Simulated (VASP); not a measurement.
Crystal: RhO2.

```
Rh O
1.0
     0.00000    2.39676    2.39676
     2.39676    0.00000    2.39676
     2.39676    2.39676    0.00000
Rh O
1 2
Direct
  0.00000 0.00000 0.00000
  0.25000 0.25000 0.25000
  0.75000 0.75000 0.75000
```

The cell comes from a database or a generator and needn't be the stable form of this composition.

- Program: VASP 6.6.1
- Task: relaxation of cell and atoms
- Functional: PBE
- Potentials or basis: VASP PAW PBE potentials, release 64 (Rh_GW, O_GW)
- Cutoff: 900 eV
- k mesh: 10 × 10 × 10
- Occupations: fermi-dirac, width 0.05 eV
- Spin: no spin polarisation

At the start: pressure 20.9 GPa; volume 9.18 Å³/atom.

Q: How do energy, volume and symmetry change on relaxing?

A: Over 4 steps the energy falls by 40.2 meV/atom and the volume is 9.84 Å³/atom (+7.2 %); space group Fm-3m (No. 225, to 0.05 Å).

The path:
```tsv
step	energy change (eV)	largest force (eV/Å)	pressure (GPa)	volume (Å³)
1	0.0000	0.0000	20.93	27.54
2	0.0901	0.0000	-19.92	32.60
3	-0.1206	0.0000	-0.43	29.57
4	-0.1207	0.0000	-0.08	29.52
```

Final structure:
```
Rh O
1.0
     0.00000    2.45303    2.45303
     2.45303    0.00000    2.45303
     2.45303    2.45303    0.00000
Rh O
1 2
Cartesian
  0.0000 0.0000 0.0000
  1.2265 1.2265 1.2265
  3.6795 3.6795 3.6795
```

Caveat: an odd number of electrons without spin polarisation forces a metal; a magnetic or distorted state may lie lower.

Run time: the PBE cell relaxation behind this (3 atoms in its input) took 2 min (wall time) on one MPI rank of AMD EPYC 9R45 (Zen 5). Command: `mpirun -np 1 vasp_std > vasp.out`. The host was shared, so the time is rough.
